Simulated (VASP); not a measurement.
The system is ZrAl.

```
CELL_PARAMETERS angstrom
3.04399 0.00000 0.00000
-1.52199 2.63617 0.00000
0.00000 0.00000 4.76329
ATOMIC_POSITIONS crystal
Zr 0.33333 0.66667 0.00000
Al 0.66667 0.33333 0.50000
```

The cell was built by a generator and needn't be a form met in nature.

```yaml
Program: VASP 6.6.1
Task: relaxation of cell and atoms
Functional: PBE
Potentials_or_basis: VASP PAW PBE potentials, release 64 (Zr_sv, Al)
Cutoff: 600 eV
k_mesh: 10 × 10 × 6
Occupations: methfessel-paxton, width 0.2 eV
Spin: no spin polarisation
```

At the start: pressure 5.3 GPa; volume 19.11 Å³/atom.

Q: How do energy, volume and symmetry change on relaxing?

A: Over 9 steps the energy falls by 18.5 meV/atom and the volume is 20.09 Å³/atom (+5.1 %); space group P-6m2 (No. 187, to 0.05 Å).

The path:
| step | energy change (eV) | largest force (eV/Å) | pressure (GPa) | volume (Å³) |
| --- | --- | --- | --- | --- |
| 1 | 0.0000 | 0.0000 | 5.25 | 38.22 |
| 2 | -0.0198 | 0.0000 | -3.32 | 41.79 |
| 3 | -0.0360 | 0.0000 | -0.18 | 40.30 |
| 4 | -0.0360 | 0.0000 | -0.08 | 40.26 |
| 5 | -0.0368 | 0.0000 | 0.03 | 40.18 |
| 6 | -0.0369 | 0.0000 | 0.12 | 40.12 |
| 7 | -0.0370 | 0.0000 | 0.10 | 40.13 |
| 8 | -0.0370 | 0.0000 | -0.06 | 40.20 |
| 9 | -0.0370 | 0.0000 | -0.01 | 40.17 |

Final structure:
```
Zr Al
1.0
     3.07202    0.00000    0.00000
    -1.53601    2.66045    0.00000
     0.00000    0.00000    4.91556
Zr Al
1 1
Direct
  0.33333 0.66667 0.00000
  0.66667 0.33333 0.50000
```

Cost: the PBE cell relaxation behind this (2 atoms in its input) took 1.9 min of wall time on one MPI rank of AMD EPYC 9R45 (Zen 5). Launch command: `mpirun -np 1 vasp_std > vasp.out`. The host was shared with other jobs.
